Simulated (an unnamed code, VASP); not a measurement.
# Mg2Ge: VASP beside the unnamed code

INCAR

```
ALGO = Normal
EDIFF = 1E-7
ENCUT = 520
GGA = PE
ISIF = 2
ISMEAR = -1
LASPH = True
LCHARG = False
LREAL = False
LWAVE = False
NBANDS = 16
NELM = 60
PREC = Accurate
SIGMA = 0.02
```

Contents of KPOINTS:

```
k-points
0
Gamma
  8 8 8
```

POSCAR

```
Mg2Ge
1.0
    0.0000000000      3.0108954602      3.1831012372
    3.0108954602      0.0000000000      3.1831012372
    3.0108954602      3.0108954602      0.0000000000
Ge Mg
1 2
Direct
    0.0000000000      0.0000000000      0.0000000000
    0.2500000000      0.2500000000      0.2500000000
    0.7500000000      0.7500000000      0.7500000000
```

Input for the unnamed code:

```yaml
crystal:
  lattice:
    - [0.0, 3.0108954602, 3.1831012372]
    - [3.0108954602, 0.0, 3.1831012372]
    - [3.0108954602, 3.0108954602, 0.0]
  atoms:
    - { symbol: Ge, position: [0.0, 0.0, 0.0] }
    - { symbol: Mg, position: [0.25, 0.25, 0.25] }
    - { symbol: Mg, position: [0.75, 0.75, 0.75] }
kpoints:
  mp_grid: { grid: [8, 8, 8] }
  band_path:
    path:
      - [0.0, 0.0, 0.0]
      - [0.5, 0.0, 0.5]
      - [0.625, 0.25, 0.625]
      - [0.375, 0.375, 0.75]
      - [0.5, 0.5, 0.5]
      - [0.5, 0.25, 0.75]
    npoints: 1
hamiltonian:
  xc: pbe
scf:
  occupations: { method: fermi_dirac, width: 0.02 }
  n_extra_bands: 4
output:
  forces: true
  stress: true
  eigenvalues: true
```

Change from the starting cell: biaxial_xy strain -5.4%.

Alike in both runs: task single point; functional PBE; k mesh 8 × 8 × 8; occupations fermi-dirac, width 0.02 eV; no spin polarisation.

|  | VASP | unnamed code |
| --- | --- | --- |
| version | VASP 6.6.1 | unnamed code |
| potentials or method | VASP PAW PBE potentials, release 64 (Ge_d, Mg) | plane waves, PAW |
| plane-wave cutoff (eV) | 520 | 420 |
| valence electrons in the cell | 18 | 34 |

VASP gave:

* pressure (GPa): 8.9
* largest component of the traceless stress (GPa): 3.91

Problem. Which values does the unnamed code return?

Solution. Pressure (GPa): 9.0; largest component of the traceless stress (GPa): 3.90.

The two sets of potentials don't hold the same shells in valence.
